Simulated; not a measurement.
# AlGaP2: further runs on a relaxed guess, part 2 of 3

This session takes a relaxed cell of AlGaP2 and sets out to see whether it has a gap, which orbitals make up the states near it and how charge is shared, tighten the relaxation, compute its phonons and locate the band edges and the effective masses.

DFT PBE, scalar-relativistic, plane waves, PAW. The steps go on from the part before.

## 3. Tight relaxation for the response runs, on the response runs' mesh and smearing

input.yaml

```yaml
crystal:
  lattice:
    - [1.9471328966, 1.124177702, 6.359377]
    - [-1.9471328966, 1.124177702, 6.359377]
    - [0.0, -2.248355404, 6.359377]
  atoms:
    - { symbol: Al, position: [0.499844, 0.499844, 0.499844] }
    - { symbol: Ga, position: [9.7e-05, 9.7e-05, 9.7e-05] }
    - { symbol: P, position: [0.624726, 0.624726, 0.624726] }
    - { symbol: P, position: [0.125333, 0.125333, 0.125333] }
basis:
  ecutwfc: 420
kpoints:
  mp_grid: { grid: [12, 12, 12] }
hamiltonian:
  xc: pbe
scf:
  occupations: { method: fixed }
output:
  forces: true
  stress: true
  eigenvalues: true
relax:
  adjacent_minimum: "off"
  f_tol: 0.001
  max_steps: 60
  cell: { stress_tol: 0.01 }
```

On the command line:

```bash
$ dft run input.yaml --threads 1 --pin off --max-ram 3072MiB --backend cpu --events-out ev --progress --plain --runs-dir out
```

The program printed:

```text
Warning: RAYON_NUM_THREADS=1 ignored (pool sized by the plan → 1); use --threads N
basis.fft_grid_basis auto: the FFT boxes are laid along the combinations [[1, 0, -1], [0, 1, -1], [0, 0, 1]] of the cell's own vectors, 3.894, 3.894 and 6.745 Å long. The dense box has 27×27×48 points. Along the cell's own vectors, as sized, it would have 48×48×48, 3.16 times as many. Of the 6 symmetry operations that the crystal satisfies within crystal.symmetry.tolerance (time reversal apart; of a slab, those that keep its plane) the dense box along the cell's own vectors carries 6, and the one as laid loses 4 of those. basis.fft_grid_basis: typed keeps the cell's own vectors: state it where this run's energies or levels are differenced outside the engine with another run's, or held beside a run that keeps those vectors.
Engine: dft, x86_64-unknown-linux-gnu
Pseudopotentials: kind: paw
Pseudopotential: Al, paw, valence charge 3, recommended cutoff 420 eV (normal), Al.paw
Pseudopotential: Ga, paw, valence charge 13, recommended cutoff 420 eV (normal), Ga.paw
Pseudopotential: P, paw, valence charge 5, recommended cutoff 420 eV (normal), P.paw
Functional definition: PBE
  parameter kappa = 0.804
  parameter beta = 0.06672455060314922
  exchange = pbe_x(kappa = kappa, mu = beta*pi^2/3)
  correlation = pbe_c(beta = beta)
Crystal: 4 atoms, lattice volume = 83.521 Å³
Basis set: ecut = 420 eV, 1665 PW (Γ), FFT grids on a1−a3, a2−a3, a3, exchange–correlation on 54×54×96 points (8 copies of the dense FFT grid, shifted against one another)
Bands: 17, of which v1, the nominal top of the filled ones, is band 13 counted from 1 (12 counted from 0)
Symmetry: 6 space group operations
Space group: R3m (ITA 160), of the structure as read, at distance tolerance 4.4e-5 Å
k-points: 189 of 1728 (time reversal used)
Non-local potential: Al, projectors of the file, l = 0: 2, l = 1: 2, l = 2: 1
Non-local potential: Ga, projectors of the file, l = 0: 2, l = 1: 2, l = 2: 3, l = 3: 1
Non-local potential: P, projectors of the file, l = 0: 2, l = 1: 2, l = 2: 2
PAW form: soft (Blöchl's): semilocal exchange-correlation on the pseudo side does not see the compensation charge
PAW one-centre angular grid: Al, 110 points (default); XC on 64 Gauss nodes
PAW one-centre angular grid: Ga, 590 points (default); XC on 64 Gauss nodes
PAW one-centre angular grid: P, 110 points (default); XC on 64 Gauss nodes
Initial density: superposition of atomic densities (neutral atoms: chi_scale 0, normalization atom), corrected by the library's trained network
Initial wavefunctions: pseudopotential atomic-orbital guess
Functional: x = pbe(κ = 0.804, μ = 0.2195149727645171), c = pbe(β = 0.06672455060314922)
SCF iter   1: F=—  HF=-5833.997410 eV  |F-HF|=—  |Δ(HF+E_count)|=         —  Δρ=1.50e-3  dr2=3.83e-3  ethr=1.77e-3  ⟨swp⟩=5.1  Hψ=15795  notcnv=0  defer=361
preconditioner: auto → none  [insulator: Δε(μ)=1.608 eV  Ē_g=12.168 eV  n_scr=16 (ndim 8)  ℏωp=20.7 eV  f_vac=0.000  ε∞_Penn≈3.9]
SCF iter   2: F=—  HF=-5833.994906 eV  |F-HF|=—  |Δ(HF+E_count)|=   2.50e-3  Δρ=8.71e-4  dr2=7.59e-4  ethr=1.47e-5  ⟨swp⟩=3.0  Hψ=8339  notcnv=0  defer=378
SCF iter   3: F=—  HF=-5833.994748 eV  |F-HF|=—  |Δ(HF+E_count)|=   1.57e-4  Δρ=3.04e-4  dr2=1.03e-4  ethr=2.92e-6  ⟨swp⟩=2.0  Hψ=6082  notcnv=0  defer=377
SCF iter   4: F=—  HF=-5833.994800 eV  |F-HF|=—  |Δ(HF+E_count)|=   5.20e-5  Δρ=1.43e-4  dr2=4.29e-5  ethr=3.97e-7  ⟨swp⟩=2.3  Hψ=4831  notcnv=0  defer=371
SCF iter   5: F=—  HF=-5833.994830 eV  |F-HF|=—  |Δ(HF+E_count)|=   3.01e-5  Δρ=5.29e-5  dr2=2.71e-6  ethr=1.65e-7  ⟨swp⟩=3.0  Hψ=5909  notcnv=0  defer=351
SCF iter   6: F=—  HF=-5833.994833 eV  |F-HF|=—  |Δ(HF+E_count)|=   2.74e-6  Δρ=1.62e-5  dr2=1.70e-7  ethr=1.04e-8  ⟨swp⟩=2.3  Hψ=4990  notcnv=0  defer=352
SCF iter   7: F=-5833.994833 eV  HF=-5833.994833 eV  |F-HF|=1.29e-8  |Δ(HF+E_count)|=   3.57e-7  Δρ=5.46e-6  dr2=3.54e-8  ethr=3.85e-10  ⟨swp⟩=9.7  Hψ=21060  notcnv=0
SCF 1 converged in 7 iterations: F = -5833.994833 eV  dr2 = 3.54e-8
relax step   1: F+E_penalty+E_count = -5833.99483337 eV  Δ(F+E_penalty+E_count) = +0.000e0 eV  max|allowed force component| = 4.670e-3 eV/Å  Δτ_max = 0.0000 Å  P = +0.019 GPa  Ω = 83.521 Å³  (7 SCF iters, dr2 threshold 1.00e-7 eV, accepted)
Crystal: 4 atoms, lattice volume = 83.536 Å³
Initial density: handed on by an earlier stage of this run
Initial wavefunctions: those handed on with the density
iter 1 solved again at ethr=2.22e-9 eV; its pass at ethr=3.10e-3 eV (dr2=5.76e-7 eV) is discarded
SCF iter   1: F=—  HF=-5833.994803 eV  |F-HF|=—  |Δ(HF+E_count)|=         —  Δρ=3.38e-5  dr2=7.40e-7  ethr=2.22e-9  ⟨swp⟩=3.0  Hψ=17036  notcnv=0  defer=8
preconditioner: auto → none  [insulator: Δε(μ)=1.620 eV  Ē_g=12.162 eV  n_scr=16 (ndim 8)  ℏωp=20.7 eV  f_vac=0.000  ε∞_Penn≈3.9]
SCF iter   2: F=—  HF=-5833.994833 eV  |F-HF|=—  |Δ(HF+E_count)|=   3.08e-5  Δρ=1.53e-5  dr2=1.12e-7  ethr=2.22e-9  ⟨swp⟩=2.0  Hψ=4646  notcnv=0  defer=8
SCF iter   3: F=—  HF=-5833.994833 eV  |F-HF|=—  |Δ(HF+E_count)|=   2.34e-8  Δρ=4.41e-6  dr2=3.01e-8  ethr=4.31e-10  ⟨swp⟩=2.1  Hψ=4795  notcnv=0  defer=8
SCF iter   4: F=—  HF=-5833.994833 eV  |F-HF|=—  |Δ(HF+E_count)|=   4.68e-9  Δρ=1.39e-6  dr2=1.65e-9  ethr=1.16e-10  ⟨swp⟩=2.1  Hψ=4484  notcnv=0  defer=8
SCF iter   5: F=-5833.994833 eV  HF=-5833.994833 eV  |F-HF|=3.98e-10  |Δ(HF+E_count)|=  8.11e-10  Δρ=5.32e-7  dr2=6.59e-10  ethr=5.24e-12  ⟨swp⟩=8.1  Hψ=18806  notcnv=0
SCF 2 converged in 5 iterations: F = -5833.994833 eV  dr2 = 6.59e-10
relax step   2: F+E_penalty+E_count = -5833.99483338 eV  Δ(F+E_penalty+E_count) = -1.273e-8 eV  max|allowed force component| = 5.910e-4 eV/Å  Δτ_max = 0.0004 Å  P = +0.005 GPa  Ω = 83.536 Å³  energy of the carried Pulay correction = -3.182e-6 eV  (5 SCF iters, dr2 threshold 1.36e-9 eV, accepted)
Crystal: 4 atoms, lattice volume = 83.541 Å³
iter 1 solved again at ethr=2.62e-10 eV; its pass at ethr=3.10e-3 eV (dr2=6.82e-8 eV) is discarded
SCF iter   1: F=—  HF=-5833.994802 eV  |F-HF|=—  |Δ(HF+E_count)|=         —  Δρ=8.55e-6  dr2=7.72e-8  ethr=2.62e-10  ⟨swp⟩=3.0  Hψ=17175  notcnv=0
preconditioner: auto → none  [insulator: Δε(μ)=1.619 eV  Ē_g=12.162 eV  n_scr=16 (ndim 8)  ℏωp=20.7 eV  f_vac=0.000  ε∞_Penn≈3.9]
SCF iter   2: F=—  HF=-5833.994833 eV  |F-HF|=—  |Δ(HF+E_count)|=   3.08e-5  Δρ=3.43e-6  dr2=1.36e-8  ethr=2.62e-10  ⟨swp⟩=2.0  Hψ=4726  notcnv=0
SCF iter   3: F=—  HF=-5833.994833 eV  |F-HF|=—  |Δ(HF+E_count)|=  7.72e-10  Δρ=1.90e-6  dr2=8.09e-9  ethr=5.23e-11  ⟨swp⟩=3.1  Hψ=6026  notcnv=0
SCF iter   4: F=-5833.994833 eV  HF=-5833.994833 eV  |F-HF|=4.64e-11  |Δ(HF+E_count)|=   1.66e-9  Δρ=7.23e-7  dr2=2.30e-10  ethr=2.23e-12  ⟨swp⟩=5.8  Hψ=19439  notcnv=0
SCF 3 converged in 4 iterations: F = -5833.994833 eV  dr2 = 2.30e-10
relax step   3: F+E_penalty+E_count = -5833.99483268 eV  Δ(F+E_penalty+E_count) = +6.995e-7 eV  max|allowed force component| = 2.390e-4 eV/Å  Δτ_max = 0.0001 Å  P = +0.000 GPa  Ω = 83.541 Å³  energy of the carried Pulay correction = -4.249e-6 eV  (4 SCF iters, dr2 threshold 5.80e-10 eV, accepted)
Initial wavefunctions: pseudopotential atomic-orbital guess (no wavefunctions were taken with the density)
iter 1 solved again at ethr=3.80e-7 eV; its pass at ethr=3.10e-3 eV (dr2=9.87e-5 eV) is discarded
SCF iter   1: F=—  HF=-5833.994805 eV  |F-HF|=—  |Δ(HF+E_count)|=         —  Δρ=1.50e-6  dr2=1.03e-9  ethr=3.80e-7  ⟨swp⟩=3.3  Hψ=24769  notcnv=0  defer=377
eigensolver tolerance schedule: the retry pair's looser diagonalisation over-reported the residual by 95892.44 of it (diagonalisation noise at an unbounded share of the residual, at the tolerance the schedule requests for it); recorded, not acted on — ethr = c·dr2/N_el stays at c = 1.0e-1
SCF iter   2: F=—  HF=-5833.994835 eV  |F-HF|=—  |Δ(HF+E_count)|=   3.03e-5  Δρ=1.44e-6  dr2=1.37e-9  ethr=3.96e-12  ⟨swp⟩=4.5  Hψ=9195  notcnv=0  defer=364
SCF iter   3: F=—  HF=-5833.994835 eV  |F-HF|=—  |Δ(HF+E_count)|=  6.09e-10  Δρ=7.42e-7  dr2=2.68e-10  ethr=3.96e-12  ⟨swp⟩=2.1  Hψ=5517  notcnv=0  defer=364
SCF iter   4: F=—  HF=-5833.994835 eV  |F-HF|=—  |Δ(HF+E_count)|=  1.64e-11  Δρ=1.67e-7  dr2=1.82e-11  ethr=1.03e-12  ⟨swp⟩=2.0  Hψ=5664  notcnv=0  defer=364
SCF iter   5: F=—  HF=-5833.994835 eV  |F-HF|=—  |Δ(HF+E_count)|=  5.46e-12  Δρ=8.12e-8  dr2=2.12e-11  ethr=1.00e-12  ⟨swp⟩=2.1  Hψ=4051  notcnv=0  defer=364
SCF iter   6: F=-5833.994835 eV  HF=-5833.994835 eV  |F-HF|=0.00e0  |Δ(HF+E_count)|=  7.28e-12  Δρ=2.26e-8  dr2=5.19e-13  ethr=1.00e-12  ⟨swp⟩=11.0  Hψ=23989  notcnv=0
SCF 4 converged in 6 iterations: F = -5833.994835 eV  dr2 = 5.19e-13
relax step   4: F+E_penalty+E_count = -5833.99483499 eV  Δ(F+E_penalty+E_count) = -2.310e-6 eV  max|allowed force component| = 2.401e-4 eV/Å  Δτ_max = 0.0000 Å  P = +0.000 GPa  Ω = 83.541 Å³  stress off target by 1.06e-3 GPa  SCF on the basis re-selected at this cell (its energy is not comparable with the rows above)  (6 SCF iters)
basis re-selected at this cell: Δ(F+E_penalty+E_count) = -2.310e-6 eV, ΔP = +0.000 GPa vs the last step (what re-selecting the basis moved, of the pressure what is left beyond the Pulay correction that the steps carried, after the strain that the cell walked since its last selection, with what the two solves' SCF thresholds leave and, on support functions, any second-order correction that the steps lacked; it is no measure of the basis error at this ecutwfc). This SCF's stress stands 1.06e-3 GPa from its target on what of the cell is left free (relax.cell.stress_tol is 1.00e-2 GPa) and its largest allowed force component is 2.40e-4 eV/Å (relax.f_tol is 1.00e-3 eV/Å): within both
SCF converged after 6 iterations
Free energy (F): -5833.994835 eV
Harris-Foulkes:  -5833.994835 eV  (|F-HF|=0.00e0)
Internal energy: -5833.994835 eV  (E = F + TS)
E sigma→0 (E₀):  -5833.994835 eV
Fermi energy:    5.756414 eV
--- Per-component energies (eV) ---
  E_band       = -68.078721
  E_kinetic    = 278.444533
  E_local      = -2666.376026  (includes V_loc(G=0)·N_el)
  E_nonlocal   = 503.392535
  E_hartree    = 1227.696728
  E_xc         = -231.504737
  E_vxc        = -208.021215  (∫ρ·V_xc dr)
  E_paw        = -3595.544355  (= ΣΔE_a)
  E_vpaw       = -430.911949  (= ΣTr[D̂ρ^β])
  E_aug_tail   = -0.000096  (compensation charges beyond the density's cutoff)
  E_ewald      = -1350.103416
  E_smearing   = -0.000000  (= −TS)
  E_closure    = -0.000000  (closes the sum)
  Σ components = -5833.994835   (vs F -5833.994835, Δ=0.00e0)
--- Forces (eV/Å), atoms counted from 1 ---
  atom   1  Al     0.00000000     0.00000000    -0.00024014
  atom   2  Ga     0.00000000    -0.00000000    -0.00012674
  atom   3  P     -0.00000000    -0.00000000     0.00022618
  atom   4  P     -0.00000000    -0.00000000     0.00014057
  max |Σ_I F_I| component: 1.19e-7 eV/Å
--- Stress (GPa, compression-positive) ---
       -0.000327       0.000000       0.000000
        0.000000      -0.000327      -0.000000
        0.000000      -0.000000       0.001063
  P = ⅓ Tr σ = 0.0001 GPa (0.001 kbar)
--- Band table (eV; the first three rows and the last of 189) ---
  k-point 0: bands = ["-8.5675", "-8.5190", "-8.5190", "-8.4427", "-8.4427", "-6.0796", "-4.2561", "-0.1901", "4.8134", "4.8134", "5.7306", "5.7564", "5.7564", "7.4972", "8.5075", "9.9483", "9.9483"]
  k-point 1: bands = ["-8.5673", "-8.5209", "-8.5167", "-8.4439", "-8.4424", "-6.0048", "-4.2076", "-0.1319", "4.3043", "4.7280", "5.1113", "5.5970", "5.6331", "8.0430", "8.9153", "9.8302", "10.1850"]
  k-point 2: bands = ["-8.5687", "-8.5240", "-8.5107", "-8.4471", "-8.4414", "-5.7844", "-4.0711", "0.0228", "3.3292", "3.9945", "4.5194", "5.2235", "5.3270", "8.6238", "9.2910", "9.7039", "10.5754"]
  k-point 188: bands = ["-8.5684", "-8.5190", "-8.5190", "-8.4426", "-8.4426", "-5.5574", "-5.1849", "1.9955", "2.5760", "5.0591", "5.0591", "5.3593", "5.3593", "8.0350", "8.7191", "10.5943", "10.5943"]
--- Relaxed structure (3 steps of the walk, 3 accepted, 1 SCFs on fresh bases) ---
  F+E_penalty+E_count = -5833.99483499 eV   max|allowed force component| = 2.401e-4 eV/Å   (the final SCF, on the basis selected at the relaxed cell)
  cell:  # Å, volume = 83.5412 Å³
    - [1.9474330401510123, 1.1243509899599722, 6.35894458553952]
    - [-1.9474330401510123, 1.1243509899599722, 6.35894458553952]
    - [-5.717135909425584e-34, -2.2487019799199444, 6.35894458553952]
  atoms:
    - { symbol: Al, position: [0.4998292350200722, 0.4998292350200722, 0.4998292350200722] }
    - { symbol: Ga, position: [8.343497204663622e-5, 8.343497204663622e-5, 8.343497204663622e-5] }
    - { symbol: P, position: [0.624742661919273, 0.624742661919273, 0.624742661919273] }
    - { symbol: P, position: [0.12534466808860809, 0.12534466808860809, 0.12534466808860809] }
```

Wall time 69 s (1 thread of Intel Xeon 6975P-C (Granite Rapids), shared host); peak memory 0.63 GiB.

Relaxation path:

```csv
step,energy from step 1 (eV/cell),largest force component (eV/Å),pressure (GPa),volume (Å³)
1,0.0000,0.0047,0.02,83.52
2,0.0000,0.0006,0.00,83.54
3,0.0000,0.0002,0.00,83.54
4,0.0000,0.0002,0.00,83.54
```

Step 1 is the start. Step 4 repeats the geometry before it on a plane-wave basis chosen anew for that cell, so its energy need not be comparable with the rows above.

Lengths and angles in the start's conventional setting:

|  | before | after | change |
| --- | --- | --- | --- |
| a (Å) | 3.894 | 3.895 | 0.0 % |
| b (Å) | 3.894 | 3.895 | 0.0 % |
| c (Å) | 19.078 | 19.077 | 0.0 % |
| volume (Å³/atom) | 20.88 | 20.89 | 0.0 % |
| shortest distance (Å) | 2.382 | 2.382 | 0.0 % |
| space group (0.01 Å) | R3m | R3m | same |

The run keeps the 6 symmetry operations of the start, so it could not have lowered the symmetry.

[end of part 2 of 3]
